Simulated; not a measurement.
Method: DFT PBE, scalar-relativistic, plane waves, PAW. Plane waves to 420 eV, a 12×12×12 mesh through Γ for the 10-atom cell and 0.01 eV Gaussian smearing; no spin polarisation.

Energies over the elements count from the elements' standard structures at the same level, with no fitted energy shifts.

Question: Give a relaxed trial structure of a trigonal narrow-gap semiconductor made of Al, Ga and Sb, with a gap near 0.3 eV, a formation energy near −0.17 eV/atom and a density near 4.57 g/cm³, in a cell of 10 atoms.

Answer: Al3Ga2Sb5, space group R3m (No. 160). Around Al on its first site lie 4 Sb at 2.69–2.70 Å; Al on its second site has 4 Sb at 2.69–2.70 Å; Ga on its first site has 4 Sb at 2.69 Å; Sb on its first site has 3 Ga at 2.69 Å and 1 Al at 2.70 Å; 6 more sites not described.

Space group R3m:H (No. 160). a = 4.399 Å, b = 4.399 Å, c = 53.865 Å, α = 90.00°, β = 90.00°, γ = 120.00°
```tsv
atom	site	symmetry	x	y	z
Al	3a	3m	0.6667	0.3333	0.2833
Al	3a	3m	0.0000	0.0000	0.1500
Al	3a	3m	0.6667	0.3333	0.0832
Ga	3a	3m	0.3333	0.6667	0.2167
Ga	3a	3m	0.3333	0.6667	0.0167
Sb	3a	3m	0.0000	0.0000	0.0000
Sb	3a	3m	0.3333	0.6667	0.2667
Sb	3a	3m	0.0000	0.0000	0.2001
Sb	3a	3m	0.6667	0.3333	0.1333
Sb	3a	3m	0.3333	0.6667	0.0666
```

| Quantity | Value |
| --- | --- |
| Volume per atom | 30.10 Å³ |
| Density | 4.57 g/cm³ |
| Energy over the elements | −0.168 eV/atom |
| Gap on the 12×12×12 mesh of the 10-atom cell | 0.29 eV |

The structure comes from a generated guess, relaxed at this level; another structure or a mixture of phases may lie lower. Other answers may fit too; this one was computed.

Spin–orbit coupling, which can matter for Sb, is left out. Kohn–Sham gaps at this level usually fall short of measured ones. The missing spin–orbit coupling can work the other way here. Small gaps are read on the mesh alone, and bands can cross between its points. A later test with randomly moved atoms came back to the same energy, though modes that don't fit the test's cell weren't probed.

Wall time of the runs with 10 atoms in the input, where recorded: PBE single point, 18 s; PBE cell relaxation (2 runs), 3 to 13 min each. They ran on 4 threads of Intel Xeon at 2.5 GHz (Skylake/Cascade Lake). Launch command: `dft run input.yaml --threads 4 --pin off --max-ram 8192MiB --backend cpu --events-out ev --progress --plain --runs-dir out`. The times give a sense of scale, and aren't a controlled comparison. The hosts were shared, so the times are rough. The program was a development build.
